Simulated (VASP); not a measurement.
## From VASP inputs to the unnamed code: HgS (zincblende)

INCAR

```
LELF = .TRUE.
ISIF = 2
LWAVE = .FALSE.
IBRION = -1
NELM = 120
ENCUT = 520
NBANDS = 16
LASPH = .TRUE.
LCHARG = .TRUE.
SIGMA = 0.02
GGA = CA
PREC = Accurate
NSW = 0
LREAL = .FALSE.
ISMEAR = -1
EDIFF = 1E-7
```

KPOINTS

```
KPOINTS created by Atomic Simulation Environment
0
Gamma
8 8 8
0 0 0
```

KPOINTS_OPT

```
special points
6
Reciprocal
0.0000000000 0.0000000000 0.0000000000 1
0.5000000000 0.0000000000 0.5000000000 1
0.5000000000 0.2500000000 0.7500000000 1
0.3750000000 0.3750000000 0.7500000000 1
0.5000000000 0.5000000000 0.5000000000 1
0.6250000000 0.2500000000 0.6250000000 1
```

POSCAR

```
Hg S
 1.0000000000000000
    -0.0000000000000000    2.9651863022279592    2.9651863022279592
     2.9651863022279592    0.0000000000000000    2.9651863022279592
     2.9651863022279592    2.9651863022279592    0.0000000000000000
 Hg  S
   1   1
Cartesian
  0.0000000000000000 -0.0000000000000000  0.0000000000000000
  1.4825931511139794  1.4825931511139794  1.4825931511139794
```

VASP ran with the recommended LDA PAW datasets (18 valence electrons in the cell).

Question: Translate these files to an unnamed-code input.

Answer: 

```yaml
crystal:
  lattice:
    - [0.0, 2.9651863022, 2.9651863022]
    - [2.9651863022, 0.0, 2.9651863022]
    - [2.9651863022, 2.9651863022, 0.0]
  atoms:
    - { symbol: Hg, position: [0.0, 0.0, 0.0] }
    - { symbol: S, position: [0.25, 0.25, 0.25] }
kpoints:
  mp_grid: { grid: [8, 8, 8] }
  band_path:
    path:
      - [0.0, 0.0, 0.0]
      - [0.5, 0.0, 0.5]
      - [0.5, 0.25, 0.75]
      - [0.375, 0.375, 0.75]
      - [0.5, 0.5, 0.5]
      - [0.625, 0.25, 0.625]
    npoints: 1
hamiltonian:
  xc: lda
scf:
  occupations: { method: fermi_dirac, width: 0.02 }
  n_extra_bands: 4
output:
  forces: true
  stress: true
  eigenvalues: true
```

Other inputs would serve too.

```tsv
	VASP	unnamed code
gap between bands v and c	0.00 eV	0.00 eV
least direct gap	0.00 eV	0.00 eV
pressure	-3.1 GPa	-3.5 GPa
```

The two codes use different PAW datasets and cutoffs. VASP's cell holds 18 valence electrons and the unnamed code's 26. LDA means the Perdew–Zunger form with relativistic exchange in VASP and the Perdew–Wang form in the unnamed code. The unnamed code's stress includes a Pulay correction; VASP's doesn't.

The LDA single point behind this (2 atoms in its input) needed 8.4 s of wall time on one MPI rank of Intel Xeon 6975P-C. Launch command: `mpirun -np 1 vasp_std`. The host was shared, so the time is rough.
